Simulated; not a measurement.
**CdO: computed DOS**

Space group F-43m (No. 216). a = 5.134 Å, b = 5.134 Å, c = 5.134 Å, α = 90.00°, β = 90.00°, γ = 90.00°
| atom | site | symmetry | x | y | z |
| --- | --- | --- | --- | --- | --- |
| Cd | 4a | -43m | 0.0000 | 0.0000 | 0.0000 |
| O | 4d | -43m | 0.2500 | 0.2500 | 0.7500 |

The runs use the primitive cell with vectors (0.000, 2.567, 2.567), (2.567, 0.000, 2.567), (2.567, 2.567, 0.000) Å, to which the k mesh refers.

The cell was built from the zincblende type and relaxed in the same program, and has space group F-43m; it needn't be a known or the stable phase.

Computed with DFT, PBE, all-electron LAPW, scalar-relativistic.

The runs use a Γ-centred 13×13×13 k mesh, Fermi–Dirac smearing of 0.05 eV, basis error target 0.5 meV/atom, no spin polarisation.

States per eV and cell, averaged over 0.6 eV, from -5.8 to 3.6 eV, with energies (bin centres) from the Fermi level; empty bins are left out. The partial columns, the largest 3 alone, are projections on Löwdin-orthogonalised atomic shells (those that the program's projection atoms carry: the occupied ones and, for some elements, an empty d or f shell; other empty shells have no column), summed over atoms of an element. Weights on diffuse s and p shells depend on that basis and aren't pure angular character.

```csv
E (eV),total,O 2p,Cd 4d,Cd 5s
-5.6,0.86,0.01,0.82,0.00
-3.8,0.61,0.43,0.03,0.13
-3.2,1.79,1.19,0.15,0.39
-2.6,0.56,0.32,0.08,0.12
-2.0,1.75,1.40,0.16,0.08
-1.4,2.57,2.16,0.25,0.05
-0.8,2.29,1.97,0.25,0.01
-0.2,0.43,0.37,0.05,0.00
0.4,0.02,0.01,0.00,0.01
1.0,0.07,0.03,0.00,0.03
1.6,0.14,0.05,0.00,0.07
2.2,0.20,0.06,0.00,0.11
2.8,0.28,0.08,0.00,0.16
3.4,0.38,0.09,0.00,0.22
```

Task: Where is the centre of the filled Cd 4d states between -14 eV and the top of the filled states?

Result: -6.18 eV from the Fermi level.

Cost: the run behind this (2 atoms in its input) took 50 s of wall time on one thread of Arm Neoverse V2, with a peak memory of 0.43 GiB. Command: `dft run input.yaml --threads 1 --pin off --max-ram 2048MiB --backend cpu --events-out ev --progress --plain --runs-dir out`. The host was shared, so the time is rough. The program was a development build.
